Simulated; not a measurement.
## 5 guesses for NdS₂ and where they end

Computed with DFT PBE, scalar-relativistic, plane waves, PAW, and for the lanthanide a 4f-in-core norm-conserving potential. All cells share a 660 eV cutoff and Γ-centred k meshes spaced at most about 0.3 Å⁻¹ (about 0.25 or finer for metals, 2π included). No spin polarisation in the final relaxations.

Each guess was relaxed in cell and atoms at zero pressure, within the symmetry of its start. Temperature and zero-point effects are left out. Coordination counts S atoms around Nd (those within 1.25 times the shortest such distance or 1.15 times the sum of covalent radii, 1.27 where that leaves under three).

| guess | made from | start group | V start (Å³/atom) | end group | V end (Å³/atom) | coordination at the end | gap on mesh (eV) | E over the lowest end (meV/atom) |
| --- | --- | --- | --- | --- | --- | --- | --- | --- |
| 1 | NaPt2 type | Fd-3m | 25.1 | Fd-3m | 20.6 | Nd 12 | 0 | 1183 |
| 2 | HoGa2 type | P6/mmm | 25.1 | ? | ? | ? | ? | ? |
| 3 | random cell | P4/mmm | 17.3 | P4/mmm | 25.1 | Nd 8 | 0 | 40 |
| 4 | ZnI2 type | R-3m | 26.8 | Fm-3m (fluorite) | 25.6 | Nd 8 | 0 | 0 |
| 5 | random cell | P6_3/mmc | 25.3 | P6_3/mmc | 29.4 | Nd 6 | 0 | 139 |

Guess 2 as it starts:

Space group P6/mmm (No. 191). a = 4.487 Å, b = 4.487 Å, c = 4.319 Å, α = 90.00°, β = 90.00°, γ = 120.00°
```json
{"atom": "Nd", "site": "1a", "symmetry": "6/mmm", "x": "0.0000", "y": "0.0000", "z": "0.0000"}
{"atom": "S", "site": "2d", "symmetry": "-6m2", "x": "0.3333", "y": "0.6667", "z": "0.5000"}
```

Task: Fill in the missing row: what does this guess relax into, and where does it rank?

Result: It ends in space group P6/mmm (No. 191), with a = 4.517 Å, c = 3.583 Å, 21.1 Å³/atom and no gap. It lies 0.37 eV/atom over the lowest end, above guess 5 and below guess 1. Counting S atoms around Nd, this end has Nd 12 and the lowest (guess 4) has Nd 8.

Space group P6/mmm (No. 191). a = 4.517 Å, b = 4.517 Å, c = 3.583 Å, α = 90.00°, β = 90.00°, γ = 120.00°
```
atom  site  symmetry       x       y       z
  Nd    1a     6/mmm  0.0000  0.0000  0.0000
   S    2d      -6m2  0.3333  0.6667  0.5000
```

The zero of energy is the elements' standard structures at the same level; no fitted shifts are applied.

Task: Is the lowest end bound against the elements?

Result: Yes: its formation energy is −1.41 eV/atom. A negative formation energy is needed for stability but isn't enough: competing phases decide.

No dispersion correction is applied, so the spacing and binding between layers, chains or molecules are poorly described (P6_3/mmc), and this can change margins and order among such cells. In Fm-3m, P4/mmm, P6/mmm an odd number of valence electrons (the lanthanide is held trivalent, its 4f shell in the core) allows no gap without spin; another valence of the lanthanide, a larger cell or a magnetic state could open one. A magnetic state wasn't ruled out in cells without spin, among them Fm-3m, P4/mmm. The reference form of S is held partly by dispersion forces, which this level lacks. Cells relaxed within their symmetry can be saddle points. The part of the Crystallography Open Database at hand lists NdS2 in space groups No. 129, 227; sharing a group (Fd-3m) doesn't make a cell the listed structure. Some candidate types were left out of the draw beforehand, so a known form may be missing.

The lanthanide is trivalent by construction, without f bands, f moments or other valences. The reference runs of the other elements, and any phases without the lanthanide, used 420 eV, which shifts energies against them by under 10 meV/atom. The lanthanide's reference is the lowest of its hcp, dhcp and fcc cells.

Cost: 5 of the runs behind this (PBE cell relaxation; inputs of 3 to 6 atoms) needed 1.8 to 4.3 min of wall time each (median 3.2 min), on one thread of Intel Xeon at 2.5 GHz (Skylake/Cascade Lake). Launch command: `dft run input.yaml --threads 1 --pin off --max-ram 2560MiB --backend cpu --events-out ev --progress --plain --runs-dir out`. The hosts were shared, and the program was a development build.
